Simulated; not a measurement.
An input:

```yaml
crystal:
  lattice:
    - [2.569259227, 0.0, 0.0]
    - [-1.2846296135, 2.2250437595, 0.0]
    - [0.0, 0.0, 4.1956003177]
  atoms:
    - { symbol: Cr, position: [0.3333333333, 0.6666666667, 0.25] }
    - { symbol: Cr, position: [0.6666666667, 0.3333333333, 0.75] }
hamiltonian:
  xc: pbe
  pseudopotentials:
    kind: paw
    paw:
      Cr: "pseudopotentials/Cr.paw"
basis:
  ecutwfc: 420
  fft_grid_basis: typed
kpoints:
  mp_grid: { grid: [14, 14, 8], shift: [0, 0, 0] }
magnetization:
  spin_polarized: false
scf:
  occupations: { method: fermi_dirac, width: 0.1 }
relax:
  max_steps: 60
  f_tol: 0.01
  cell: {}
```

and its output:

```
Engine: dft, x86_64-unknown-linux-gnu
Pseudopotentials: kind: paw
Pseudopotential: Cr, paw, valence charge 14, recommended cutoff 420 eV (normal) 
Functional definition: PBE
  parameter kappa = 0.804
  parameter beta = 0.06672455060314922
  exchange = pbe_x(kappa = kappa, mu = beta*pi^2/3)
  correlation = pbe_c(beta = beta)
Crystal: 2 atoms, lattice volume = 23.985 Å³
Basis set: ecut = 420 eV, 465 PW (Γ), exchange–correlation on 36×36×60 points (8 copies of the dense FFT grid, shifted against one another)
Bands: 18, of which v1, the nominal top of the filled ones, is band 14 counted from 1 (13 counted from 0)
Symmetry: 24 space group operations
Space group: P63/mmc (ITA 194), of the structure as read, at distance tolerance 2.9e-5 Å
k-points: 120 of 1568
Non-local potential: Cr, projectors of the file, l = 0: 3, l = 1: 2, l = 2: 3, l = 3: 1
PAW form: soft (Blöchl's): semilocal exchange-correlation on the pseudo side does not see the compensation charge
PAW one-centre angular grid: Cr, 590 points (default); XC on 64 Gauss nodes
Initial density: superposition of atomic densities (neutral atoms: chi_scale 0, normalization atom), corrected by the library's trained network
Initial wavefunctions: pseudopotential atomic-orbital guess
Functional: x = pbe(κ = 0.804, μ = 0.2195149727645171), c = pbe(β = 0.06672455060314922)
SCF iter   1: F=—  HF=-6754.643473 eV  |F-HF|=—  |Δ(HF+E_count)|=         —  Δρ=1.52e-2  dr2=4.55e-2  ethr=1.77e-3  ⟨swp⟩=4.2  Hψ=16965  notcnv=0
automatic band count: the SCF goes on with 22 bands, as 18 were too few: the levels above may hold too much charge
SCF iter   2: F=—  HF=-6754.636106 eV  |F-HF|=—  |Δ(HF+E_count)|=   7.37e-3  Δρ=7.89e-3  dr2=1.31e-2  ethr=1.63e-4  ⟨swp⟩=2.0  Hψ=4135  notcnv=0
SCF iter   3: F=—  HF=-6754.633094 eV  |F-HF|=—  |Δ(HF+E_count)|=   3.01e-3  Δρ=6.75e-4  dr2=9.35e-5  ethr=4.69e-5  ⟨swp⟩=2.1  Hψ=3132  notcnv=0
SCF iter   4: F=—  HF=-6754.633063 eV  |F-HF|=—  |Δ(HF+E_count)|=   3.19e-5  Δρ=1.22e-4  dr2=1.82e-6  ethr=3.34e-7  ⟨swp⟩=2.2  Hψ=3626  notcnv=0
SCF iter   5: F=—  HF=-6754.633064 eV  |F-HF|=—  |Δ(HF+E_count)|=   1.19e-6  Δρ=6.22e-5  dr2=5.27e-7  ethr=6.52e-9  ⟨swp⟩=2.5  Hψ=4031  notcnv=0
SCF iter   6: F=-6754.633064 eV  HF=-6754.633064 eV  |F-HF|=2.83e-10  |Δ(HF+E_count)|=   1.03e-7  Δρ=3.89e-6  dr2=1.97e-9  ethr=3.57e-10  ⟨swp⟩=2.5  Hψ=8490  notcnv=0
SCF 1 converged in 6 iterations: F = -6754.633064 eV  dr2 = 1.97e-9
relax step   1: F+E_penalty+E_count = -6754.63306367 eV  Δ(F+E_penalty+E_count) = +0.000e0 eV  max|allowed force component| = 4.163e-17 eV/Å  Δτ_max = 0.0000 Å  P = -1.509 GPa  Ω = 23.985 Å³  (6 SCF iters, dr2 threshold 1.00e-7 eV, accepted)
...
iter 3 did not close the SCF: its close was put off for the readings that it lacked (scf_convergence_deferred on its scf_iter line)
SCF iter   3: F=-6754.711066 eV  HF=-6754.711066 eV  |F-HF|=1.64e-11  |Δ(HF+E_count)|=  3.82e-11  Δρ=4.11e-7  dr2=7.40e-12  ethr=1.00e-12  ⟨swp⟩=1.2  Hψ=2774  notcnv=0
iter 4 did not close the SCF: its close was put off for the readings that it lacked (scf_convergence_deferred on its scf_iter line)
SCF iter   4: F=-6754.711066 eV  HF=-6754.711066 eV  |F-HF|=1.82e-12  |Δ(HF+E_count)|=  1.82e-11  Δρ=8.22e-8  dr2=1.23e-12  ethr=1.00e-12  ⟨swp⟩=1.0  Hψ=2640  notcnv=0
iter 5 did not close the SCF: its close was put off for the readings that it lacked (scf_convergence_deferred on its scf_iter line)
SCF iter   5: F=-6754.711066 eV  HF=-6754.711066 eV  |F-HF|=2.73e-12  |Δ(HF+E_count)|=  1.82e-12  Δρ=3.24e-8  dr2=1.74e-13  ethr=1.00e-12  ⟨swp⟩=1.0  Hψ=2640  notcnv=0
iter 6 did not close the SCF: its close was put off for the readings that it lacked (scf_convergence_deferred on its scf_iter line)
SCF iter   6: F=-6754.711066 eV  HF=-6754.711066 eV  |F-HF|=9.09e-13  |Δ(HF+E_count)|=  2.73e-12  Δρ=9.80e-9  dr2=1.58e-14  ethr=1.00e-12  ⟨swp⟩=1.0  Hψ=2640  notcnv=0
SCF iter   7: F=-6754.711066 eV  HF=-6754.711066 eV  |F-HF|=0.00e0  |Δ(HF+E_count)|=  9.09e-13  Δρ=4.14e-9  dr2=2.56e-15  ethr=1.00e-12  ⟨swp⟩=1.9  Hψ=6244  notcnv=0
SCF 8 converged in 7 iterations: F = -6754.711066 eV  dr2 = 2.56e-15
relax step   8: F+E_penalty+E_count = -6754.71106604 eV  Δ(F+E_penalty+E_count) = -1.179e-5 eV  max|allowed force component| = 4.626e-18 eV/Å  Δτ_max = 0.0000 Å  P = -0.028 GPa  Ω = 23.858 Å³  stress off target by 2.77e-2 GPa  SCF on the basis re-selected at this cell (its energy is not comparable with the rows above)  (7 SCF iters)
basis re-selected at this cell: Δ(F+E_penalty+E_count) = -1.179e-5 eV, ΔP = +0.001 GPa vs the last step (what re-selecting the basis moved, of the pressure what is left beyond the Pulay correction that the steps carried, after the strain that the cell walked since its last selection, with what the two solves' SCF thresholds leave and, on support functions, any second-order correction that the steps lacked; it is no measure of the basis error at this ecutwfc). This SCF's stress stands 2.77e-2 GPa from its target on what of the cell is left free (relax.cell.stress_tol is 5.00e-2 GPa) and its largest allowed force component is 4.63e-18 eV/Å (relax.f_tol is 1.00e-2 eV/Å): within both
SCF converged after 7 iterations
Free energy (F): -6754.711066 eV
Harris-Foulkes:  -6754.711066 eV  (|F-HF|=0.00e0)
Internal energy: -6754.606060 eV  (E = F + TS)
E sigma→0 (E₀):  -6754.658563 eV
Entropy (-TS):   -0.105006 eV (-52.503 meV/atom)
Fermi energy:    18.566954 eV
--- Per-component energies (eV) ---
  E_band       = -304.029057
  E_kinetic    = 686.801772
  E_local      = -2420.208253  (includes V_loc(G=0)·N_el)
  E_nonlocal   = 158.222886
  E_hartree    = 1053.887904
  E_xc         = -279.831699
  E_vxc        = -357.012273  (∫ρ·V_xc dr)
  E_paw        = -2390.291318  (= ΣΔE_a)
  E_vpaw       = -479.609745  (= ΣTr[D̂ρ^β])
  E_aug_tail   = 0.000752  (compensation charges beyond the density's cutoff)
  E_ewald      = -3563.188104
  E_smearing   = -0.105006  (= −TS)
  E_closure    = -0.000000  (closes the sum)
  Σ components = -6754.711066   (vs F -6754.711066, Δ=0.00e0)
--- Forces (eV/Å), atoms counted from 1 ---
  atom   1  Cr     0.00000000    -0.00000000     0.00000000
  atom   2  Cr    -0.00000000     0.00000000     0.00000000
  max |Σ_I F_I| component: 0.00e0 eV/Å
--- Stress (GPa, compression-positive) ---
       -0.027647       0.000000       0.000000
        0.000000      -0.027647       0.000000
        0.000000       0.000000      -0.027690
  P = ⅓ Tr σ = -0.0277 GPa (-0.277 kbar)
--- Relaxed structure (6 steps of the walk, 6 accepted, 2 SCFs on fresh bases) ---
  F+E_penalty+E_count = -6754.71106604 eV   max|allowed force component| = 4.626e-18 eV/Å   (the final SCF, on the basis selected at the relaxed cell)
  cell:  # Å, volume = 23.8584 Å³
    - [2.489533001795697, 1.4655843973371399e-33, 0.0]
    - [-1.2447665008978486, 2.1559988231148037, 0.0]
    - [0.0, 0.0, 4.4450364054322735]
  atoms:
    - { symbol: Cr, position: [0.33333333333333337, 0.6666666666666667, 0.25] }
    - { symbol: Cr, position: [0.6666666666666667, 0.33333333333333337, 0.7500000000000001] }
```

Cost: the PBE relaxation behind this (2 atoms in its input) needed 46 s of wall time on one thread (processor not recorded). The program was a development build.
